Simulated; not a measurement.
The calculation used an electronic-structure code, DFT PBE, scalar-relativistic, plane waves, PAW. Cutoff 420 eV, Γ-centred meshes of about 0.25 Å⁻¹ or finer for metals and 0.3 Å⁻¹ for insulators (2π included), Gaussian smearing. No spin polarisation.

All energies are static (0 K, no zero-point motion).

Two forms of In2Ge2O3 were relaxed alike.

A.

Space group C2/m (No. 12). a = 12.849 Å, b = 3.245 Å, c = 6.393 Å, α = 90.00°, β = 111.64°, γ = 90.00°
```
atom  site  symmetry       x       y       z
  In    4i         m  0.3852  0.0000  0.0684
  Ge    4i         m  0.1407  0.0000  0.4716
   O    4i         m  0.1949  0.5000  0.3395
   O    2a       2/m  0.0000  0.0000  0.0000
```

B.

Space group R-3m:H (No. 166). a = 5.784 Å, b = 5.784 Å, c = 14.587 Å, α = 90.00°, β = 90.00°, γ = 120.00°
```json
{"atom": "In", "site": "3b", "symmetry": "-3m", "x": "0.6667", "y": "0.3333", "z": "0.8333"}
{"atom": "In", "site": "3a", "symmetry": "-3m", "x": "0.0000", "y": "0.0000", "z": "0.0000"}
{"atom": "Ge", "site": "6c", "symmetry": "3m", "x": "0.3333", "y": "0.6667", "z": "0.9351"}
{"atom": "O", "site": "9e", "symmetry": ".2/m", "x": "0.0000", "y": "0.5000", "z": "0.0000"}
```

**Question.** Which form is favoured at zero pressure, and by what margin per atom?

**Answer.** A is lower, by 52 meV/atom. A has space group C2/m (No. 12), 17.7 Å³/atom and a gap of 0.12 eV on its mesh; B has space group R-3m (No. 166), 20.1 Å³/atom and a gap of 0.88 eV. Counting O atoms around Ge and In (those within 1.25 times the shortest such distance or 1.15 times the sum of covalent radii, 1.27 where that leaves under three; the shortest distance is added where it exceeds 1.18 times the sum of covalent radii), A has In 3, Ge 3 and B has In 6 from 2.9 Å, Ge 3. In A, In is surrounded by 3 O at 2.34–2.42 Å; Ge is surrounded by 3 O at 2.01–2.06 Å; O on a site of symmetry m is surrounded by 3 Ge at 2.01–2.06 Å, 1 In at 2.42 Å and 2 O at 2.59 Å; 1 more site not described. In B, around In on its first site lie 6 O at 2.95 Å and 2 Ge at 3.38 Å; Ge is surrounded by 3 O at 1.92 Å and 4 In at 3.38–3.47 Å; O is surrounded by 2 Ge at 1.92 Å, 4 O at 2.89 Å and 4 In at 2.89–2.95 Å; 1 more site not described. Both come from trial cells of a structure search, whose lowest cell (P321, 26.6 Å³/atom) lies 47 meV/atom below the lower of the two.

No dispersion correction is applied, so the spacing and binding between layers, chains or molecules are poorly described (C2/m), and this can change margins and order among such cells. Kohn–Sham gaps at this level usually fall short of measured ones. Small gaps are read on the mesh alone, and bands can cross between its points. With atoms moved at random, B went lower on a coarse mesh, which no converged run confirmed. Other cells relaxed within their symmetry can be saddle points. Some types were kept out of the candidates beforehand, so the set may lack a known form.

Timing: 3 of the runs behind this (PBE cell relaxation; inputs of 7 atoms) needed 23 to 68 s of wall time each, on one thread of AMD EPYC 9R45 (Zen 5). Launch command: `dft run input.yaml --threads 1 --pin off --max-ram 2560MiB --backend cpu --events-out ev --progress --plain --runs-dir out`. The hosts were shared with other jobs. The program was a development build.
